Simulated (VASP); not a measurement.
# SnSe (Fm-3m) in VASP: further runs

The runs below take SnSe through relaxation of cell and atoms, with LDA.

Everything below comes from runs of VASP 6.6.1. Logs are shortened: lines on timing, memory, paths and dates and some standing lists are left out, and cuts for length are marked.

## 1. The structure

Symmetry: Fm-3m, No. 225, cubic system. The conventional cell has a = 6.020 Å, b = 6.020 Å, c = 6.020 Å, α = 90.00°, β = 90.00°, γ = 90.00°. Sn (site symmetry m-3m) has 6 Se at 3.01 Å as nearest neighbours. Se (site symmetry m-3m) has 6 Sn at 3.01 Å as nearest neighbours.

The cell was built by a generator and needn't be a form met in nature.

## 2. Relaxation of cell and atoms, LDA

Contents of INCAR:

```
ALGO = Normal ; EDIFF = 1E-6
EDIFFG = -0.01 ; ENCUT = 600
IBRION = 2 ; ISIF = 3
ISMEAR = 0 ; LASPH = T
LCHARG = F ; LREAL = F
LWAVE = F ; NELM = 80
NSW = 90 ; PREC = Accurate
SIGMA = 0.03
```

Contents of KPOINTS:

```
k-points
0
Gamma
  10 10 10
```

Contents of POSCAR:

```
SnSe
1.0
    0.0000000000      3.0100000000      3.0100000000
    3.0100000000      0.0000000000      3.0100000000
    3.0100000000      3.0100000000      0.0000000000
Sn Se
1 1
Direct
    0.0000000000      0.0000000000      0.0000000000
    0.5000000000      0.5000000000      0.5000000000
```

Potentials or basis: VASP PAW LDA potentials, release 64 (Sn_d, Se).

On the command line:

```console
cat potpaw_LDA.64/Sn_d/POTCAR potpaw_LDA.64/Se/POTCAR > POTCAR
mpirun -np 1 vasp_std > vasp.out
```

OUTCAR:

```text
EDIFF = 1E-6
   EDIFFG = -0.01
   ENCUT = 600
   IBRION = 2
   ISIF = 3
   ISMEAR = 0
   LASPH = T
   LREAL = F
   NELM = 80
   NSW = 90
   PREC = Accurate

 ion  position               nearest neighbor table
   1  0.000  0.000  0.000-   2 3.01   2 3.01   2 3.01   2 3.01   2 3.01   2 3.01
   2  0.500  0.500  0.500-   1 3.01   1 3.01   1 3.01   1 3.01   1 3.01   1 3.01

  LATTYP: Found a face centered cubic cell.
 ALAT       =     6.0200000000

  Lattice vectors:

 A1 = (   0.0000000000,   3.0100000000,   3.0100000000)
 A2 = (   3.0100000000,   0.0000000000,   3.0100000000)
 A3 = (   3.0100000000,   3.0100000000,   0.0000000000)

Analysis of symmetry for initial positions (statically):
=====================================================================
 Subroutine PRICEL returns:
 Original cell was already a primitive cell.

 Routine SETGRP: Setting up the symmetry group for a
 face centered cubic supercell.

 Subroutine GETGRP returns: Found 48 space group operations
 (whereof 48 operations were pure point group operations)
 out of a pool of 48 trial point group operations.

The static configuration has the point symmetry O_h .

Analysis of symmetry for dynamics (positions and initial velocities):
=====================================================================
 Subroutine PRICEL returns:
 Original cell was already a primitive cell.

 Routine SETGRP: Setting up the symmetry group for a
 face centered cubic supercell.

 Subroutine GETGRP returns: Found 48 space group operations
 (whereof 48 operations were pure point group operations)
 out of a pool of 48 trial point group operations.

The dynamic configuration has the point symmetry O_h .

 Subroutine INISYM returns: Found 48 space group operations
 (whereof 48 operations are pure point group operations),
 and found     1 'primitive' translations

----------------------------------------------------------------------------------------

                                     Primitive cell

  volume of cell :      54.5418

  direct lattice vectors                    reciprocal lattice vectors
     0.000000000  3.010000000  3.010000000    -0.166112957  0.166112957  0.166112957
     3.010000000  0.000000000  3.010000000     0.166112957 -0.166112957  0.166112957
     3.010000000  3.010000000  0.000000000     0.166112957  0.166112957 -0.166112957

  length of vectors
     4.256782823  4.256782823  4.256782823     0.287716081  0.287716081  0.287716081

  position of ions in fractional coordinates (direct lattice)
     0.000000000  0.000000000  0.000000000
     0.500000000  0.500000000  0.500000000

  ion indices of the primitive-cell ions
   primitive index   ion index
                 1           1
                 2           2

----------------------------------------------------------------------------------------

 KPOINTS: k-points

Automatic generation of k-mesh.
 Grid dimensions read from file:
 generate k-points for:   10   10   10

 Generating k-lattice:

  Cartesian coordinates                     Fractional coordinates (reciprocal lattice)
    -0.016611296  0.016611296  0.016611296     0.100000000  0.000000000  0.000000000
     0.016611296 -0.016611296  0.016611296     0.000000000  0.100000000  0.000000000
     0.016611296  0.016611296 -0.016611296     0.000000000  0.000000000  0.100000000

  Length of vectors
     0.028771608  0.028771608  0.028771608

  Shift w.r.t. Gamma in fractional coordinates (k-lattice)
     0.000000000  0.000000000  0.000000000

 Subroutine IBZKPT returns following result:
 ===========================================

 Found     47 irreducible k-points:

 Following reciprocal coordinates:
            Coordinates               Weight
  0.000000  0.000000  0.000000      1.000000
  0.100000  0.000000  0.000000      8.000000
  0.200000  0.000000  0.000000      8.000000
  0.300000  0.000000  0.000000      8.000000
  0.400000  0.000000  0.000000      8.000000
  0.500000  0.000000  0.000000      4.000000
[... 16 lines left out ...]
  0.300000  0.300000  0.000000      6.000000
  0.400000  0.300000  0.000000     24.000000
 [... further k-points ...]
   k-points           NKPTS =     47   k-points in BZ     NKDIM =     47   number of bands    NBANDS=     14
   number of dos      NEDOS =    301   number of ions     NIONS =      2
   total plane-waves  NPLWV =  46656
   dimension x,y,z NGX =    36 NGY =   36 NGZ =   36
   dimension x,y,z NGXF=    72 NGYF=   72 NGZF=   72
   ions per type =               1   1
   NGX,Y,Z   is equivalent  to a cutoff of  14.06, 14.06, 14.06 a.u.
   NGXF,Y,Z  is equivalent  to a cutoff of  28.12, 28.12, 28.12 a.u.
 SYSTEM =  unknown system
   PREC   = accura    normal or accurate (medium, high low for compatibility)
   ISTART =      0    job   : 0-new  1-cont  2-samecut
   ICHARG =      2    charge: 1-file 2-atom 10-const
   ISPIN  =      1    spin polarized calculation?
   LNONCOLLINEAR =      F non collinear calculations
   LSORBIT =      F    spin-orbit coupling
   LASPH  =      T    aspherical Exc in radial PAW
   ENCUT  =  600.0 eV  44.10 Ry    6.64 a.u.   8.50  8.50  8.50*2*pi/ulx,y,z
   NELM   =     80;   NELMIN=  2; NELMDL= -5     # of ELM steps
   EDIFF  = 0.1E-05   stopping-criterion for ELM
   LREAL  =      F    real-space projection
   EDIFFG = -.1E-01   stopping-criterion for IOM
   NSW    =     90    number of steps for IOM
   IBRION =      2    ionic relax: 0-MD 1-quasi-New 2-CG
   NFREE  =      1    steps in history (QN), initial steepest desc. (CG)
   ISIF   =      3    stress and relaxation
   ISYM   =      2    0-nonsym 1-usesym 2-fastsym
   POTIM  = 0.5000    time-step for ionic-motion
   TEBEG  =    0.0;   TEEND  =   0.0 temperature during run
   PSTRESS=    0.0 pullay stress
   NELECT =      20.0000    total number of electrons
   NUPDOWN=      -1.0000    fix difference up-down
   EMIN   =  10.00;   EMAX   =-10.00  energy-range for DOS
   EFERMI =   0.00;   METHOD = LEGACY
   ISMEAR =     0;   SIGMA  =   0.03  broadening in eV -4-tet -1-fermi 0-gaus
   EFERMI_NEDOS =   21; number of points for ismear=-14 and -15
   IALGO  =     38    algorithm
   IMIX   =      4    mixing-type and parameters
     AMIX     =   0.40;   BMIX     =  1.00
     AMIX_MAG =   1.60;   BMIX_MAG =  1.00
  volume/ion in A,a.u.               =      27.27       184.03
  Fermi-wavevector in a.u.,A,eV,Ry     =   1.171768  2.214321 18.681350  1.373040
  Thomas-Fermi vector in A             =   2.308207
   LORBIT       =      0    0 simple, 1 ext, 2 COOP (PROOUT), +10 PAW based schemes
   GGA     = CA    functional components
   LHFCALC =     F    Hartree Fock is set to
   AEXX    =    0.0000 exact exchange contribution
   IVDW    =     0    specifies the selected vdW correction
   LEPSILON=     F    determine dielectric tensor
   LRPA    =     F    only Hartree local field effects (RPA)
 conjugate gradient relaxation of ions
 non-spin polarized calculation
 Gauss-broadening in eV      SIGMA  =   0.03
  energy-cutoff  :      600.00
  volume of cell :       54.54
 maximum number of plane-waves:      1849
 NGX is ok and might be reduce to    36
   NGX = 17   NGY = 17   NGZ = 17

--------------------------------------- Ionic step        1  -------------------------------------------

 number of electron      19.9999999 magnetization

 Free energy of the ion-electron system (eV)
  ---------------------------------------------------
  ext. energy  EPLUGINS =         0.00000000
  ---------------------------------------------------
  free energy    TOTEN  =        -9.46847513 eV

  energy without entropy =       -9.46847513  energy(sigma->0) =       -9.46847513

 E-fermi :   5.5019     XC(G=0):  -9.8812

 val. band max:        5.3270372329   @ k =   0.5000   0.0000   0.0000
 cond. band min:       5.8475066314   @ k =  -0.4000   0.1000   0.0000
 fundamental gap:      0.5204693985
 Fermi energy:         5.5018617466

 k-point     1 :       0.0000    0.0000    0.0000
  band No.  band energies     occupation
      1     -16.0711      2.00000
      2     -16.0711      2.00000
      3     -16.0692      2.00000
      4     -16.0692      2.00000
      5     -16.0692      2.00000
      6      -8.4406      2.00000
      7       0.2414      2.00000
      8       3.2627      2.00000
      9       3.2627      2.00000
     10       3.2627      2.00000
     11       9.6432      0.00000
     12       9.6432      0.00000
     13       9.6432      0.00000
     14      11.2887      0.00000

 k-point     2 :       0.1000    0.0000    0.0000
  band No.  band energies     occupation
      1     -16.0716      2.00000
      2     -16.0716      2.00000
      3     -16.0690      2.00000
      4     -16.0681      2.00000
      5     -16.0681      2.00000
      6      -8.3698      2.00000
      7      -0.1340      2.00000
      8       3.2757      2.00000
      9       3.2757      2.00000
     10       3.5576      2.00000
     11       9.0393      0.00000
     12       9.1518      0.00000
     13       9.1518      0.00000
     14      11.2431      0.00000
[... 423 lines left out ...]
 VOLUME and BASIS-vectors are now :
 -----------------------------------------------------------------------------
  energy-cutoff  :      600.00
  volume of cell :       50.46
      direct lattice vectors                 reciprocal lattice vectors
     0.000000000  2.932870114  2.932870114    -0.170481467  0.170481467  0.170481467
     2.932870114  0.000000000  2.932870114     0.170481467 -0.170481467  0.170481467
     2.932870114  2.932870114  0.000000000     0.170481467  0.170481467 -0.170481467

 POSITION                                       TOTAL-FORCE (eV/Angst)
 -----------------------------------------------------------------------------------
      2.93287      2.93287      5.86574        -0.000000     -0.000000     -0.000000
      2.93287      2.93287      2.93287         0.000000      0.000000      0.000000
 -----------------------------------------------------------------------------------
    total drift:                                0.000000      0.000000      0.000000

  FREE ENERGIE OF THE ION-ELECTRON SYSTEM (eV)
  ---------------------------------------------------
  free  energy   TOTEN  =        -9.4981448086 eV

  energy  without entropy=       -9.4981448086  energy(sigma->0) =       -9.49814481

--------------------------------------- Ionic step        3  -------------------------------------------

 number of electron      20.0000000 magnetization

 Free energy of the ion-electron system (eV)
  ---------------------------------------------------
  ext. energy  EPLUGINS =         0.00000000
  ---------------------------------------------------
  free energy    TOTEN  =        -9.50132025 eV

  energy without entropy =       -9.50132025  energy(sigma->0) =       -9.50132025

 E-fermi :   6.3196     XC(G=0): -10.1494

 val. band max:        6.1238040480   @ k =  -0.2000   0.2000   0.0000
 cond. band min:       6.5566169720   @ k =  -0.4000   0.1000   0.0000
 fundamental gap:      0.4328129239
 Fermi energy:         6.3196445793

 k-point     1 :       0.0000    0.0000    0.0000
  band No.  band energies     occupation
      1     -15.3718      2.00000
      2     -15.3718      2.00000
      3     -15.3671      2.00000
      4     -15.3671      2.00000
      5     -15.3671      2.00000
      6      -8.1680      2.00000
      7       1.1387      2.00000
      8       3.7824      2.00000
      9       3.7824      2.00000
     10       3.7824      2.00000
     11      10.5661      0.00000
     12      10.5661      0.00000
     13      10.5661      0.00000
     14      11.9160      0.00000

 k-point     2 :       0.1000    0.0000    0.0000
  band No.  band energies     occupation
      1     -15.3725      2.00000
      2     -15.3725      2.00000
      3     -15.3668      2.00000
      4     -15.3658      2.00000
      5     -15.3658      2.00000
      6      -8.0889      2.00000
      7       0.6588      2.00000
      8       3.7958      2.00000
      9       3.7958      2.00000
     10       4.1678      2.00000
     11       9.8991      0.00000
     12      10.0065      0.00000
     13      10.0065      0.00000
     14      11.8998      0.00000
[... 387 lines left out ...]
 VOLUME and BASIS-vectors are now :
 -----------------------------------------------------------------------------
  energy-cutoff  :      600.00
  volume of cell :       51.36
      direct lattice vectors                 reciprocal lattice vectors
     0.000000000  2.950331541  2.950331541    -0.169472479  0.169472479  0.169472479
     2.950331541  0.000000000  2.950331541     0.169472479 -0.169472479  0.169472479
     2.950331541  2.950331541  0.000000000     0.169472479  0.169472479 -0.169472479

 POSITION                                       TOTAL-FORCE (eV/Angst)
 -----------------------------------------------------------------------------------
      0.00000      0.00000      0.00000         0.000000     -0.000000      0.000000
      2.95033      2.95033      2.95033        -0.000000      0.000000     -0.000000
 -----------------------------------------------------------------------------------
    total drift:                               -0.000000      0.000000      0.000000

  FREE ENERGIE OF THE ION-ELECTRON SYSTEM (eV)
  ---------------------------------------------------
  free  energy   TOTEN  =        -9.5013202464 eV

  energy  without entropy=       -9.5013202464  energy(sigma->0) =       -9.50132025

 reached required accuracy - stopping structural energy minimisation
```

Wall time 44 s (1 thread of Intel Xeon Platinum 8488C (Sapphire Rapids), shared host); peak memory 0.21 GiB.

Results:

| Property | Result |
| --- | --- |
| Free energy | -9.5013 eV |
| Relaxed volume | 25.68 Å³/atom |
| Relaxed cell | a = 4.172 Å, b = 4.172 Å, c = 4.172 Å, α = 60.00°, β = 60.00°, γ = 60.00° |
| Space group after relaxing (to 0.05 Å) | Fm-3m (No. 225) |
| Energy gained by relaxing | 16.4 meV/atom |
| Ionic steps | 3 |
| Pressure after relaxing | 0.0 GPa |
| Band gap on the k mesh | 0.43 eV, indirect (least direct gap 0.57 eV) |

Step by step:
```
step  energy change (eV)  largest force (eV/Å)  pressure (GPa)  volume (Å³)
   1              0.0000                0.0000           -3.12        54.54
   2             -0.0297                0.0000            1.12        50.46
   3             -0.0328                0.0000            0.02        51.36
```

Final structure:
```yaml
crystal:
  lattice:
    - [0.00000, 2.95033, 2.95033]
    - [2.95033, 0.00000, 2.95033]
    - [2.95033, 2.95033, 0.00000]
  atoms:
    - { symbol: Sn, position: [0.00000, 0.00000, 0.00000] }
    - { symbol: Se, position: [0.50000, 0.50000, 0.50000] }
```

Levels at points of the mesh, in eV from the valence-band top:
```csv
k point,band 8,band 9,band 10,band 11,band 12,band 13
"(0.00, 0.00, 0.00)",-2.34,-2.34,-2.34,4.44,4.44,4.44
"(0.50, 0.00, 0.00)",-2.07,-2.07,-0.14,0.76,1.14,1.14
"(0.50, 0.50, 0.00)",-5.90,-3.92,-3.92,2.78,5.59,5.59
```

Caveat: spin-orbit coupling is left out, which moves the levels of the heavy elements. A k mesh can miss the band edges.

[end of part 1 of 2]
